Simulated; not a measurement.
Theory: DFT PBE, scalar-relativistic, plane waves, PAW. Cutoff 420 eV, Γ-centred meshes of about 0.25 Å⁻¹ or finer for metals and 0.3 Å⁻¹ for insulators (2π included), Gaussian smearing. No spin polarisation.

Structures of Cs₃TlN₂, relaxed with PBE:

A.

Space group R-3m:H (No. 166). a = 10.968 Å, b = 10.968 Å, c = 13.541 Å, α = 90.00°, β = 90.00°, γ = 120.00°
| atom | site | symmetry | x | y | z |
| --- | --- | --- | --- | --- | --- |
| Cs | 9d | .2/m | 0.8333 | 0.1667 | 0.1667 |
| Tl | 3a | -3m | 0.0000 | 0.0000 | 0.0000 |
| N | 6c | 3m | 0.3333 | 0.6667 | 0.2075 |

B.

Space group C2/m (No. 12). a = 8.348 Å, b = 12.577 Å, c = 6.819 Å, α = 90.00°, β = 127.16°, γ = 90.00°
```csv
atom,site,symmetry,x,y,z
Cs,4f,-1,0.2500,0.7500,0.5000
Cs,2a,2/m,0.0000,0.0000,0.0000
Tl,2b,2/m,0.5000,0.0000,0.0000
N,4i,m,0.0869,0.0000,0.5763
```

With PBE the energies per atom relative to A are: B +15 meV.

Question: Does r2SCAN, as single points on these cells at 500 eV, keep the order?

Answer: The order changes from A < B to B < A.

```csv
cell,group,"coarse PBE screen (meV/atom, to 10)","PBE, fine mesh (meV/atom)",r2SCAN at the PBE cell (meV/atom),r2SCAN pressure (GPa),gap PBE (eV),gap r2SCAN (eV)
A,R-3m,0,0,0,-0.2,0.00,0.00
B,C2/m,20,15,-44,-0.7,0.00,0.00
```

Energies count from A, gaps are read on the mesh, and pressure is positive in compression.

Even the lowest cell shown lies +0.06 eV/atom against the elements' standard structures at this level. For metals, differences of a few meV/atom aren't resolved. Spin–orbit coupling, which can matter for Tl, is left out. A has imaginary phonons (to 50i cm⁻¹ on its k mesh, which matters in a metal), so it may be a saddle point. Other cells relaxed within their symmetry can be saddle points.

Wall times, where recorded: r2SCAN single point (2 runs, 6 atoms), 47 to 49 s each on one thread; PBE cell relaxation (2 runs, 6 atoms), 47 s to 4.7 min each on one thread; PBE phonon run, 4.7 min on 3 threads. They ran on Intel Xeon 6975P-C (Granite Rapids). Launch command of the longest: `dft run input.yaml --threads 1 --pin off --max-ram 2560MiB --backend cpu --events-out ev --progress --plain --runs-dir out`. The times give a sense of scale, and aren't a controlled comparison. The hosts were shared, and the program was a development build.
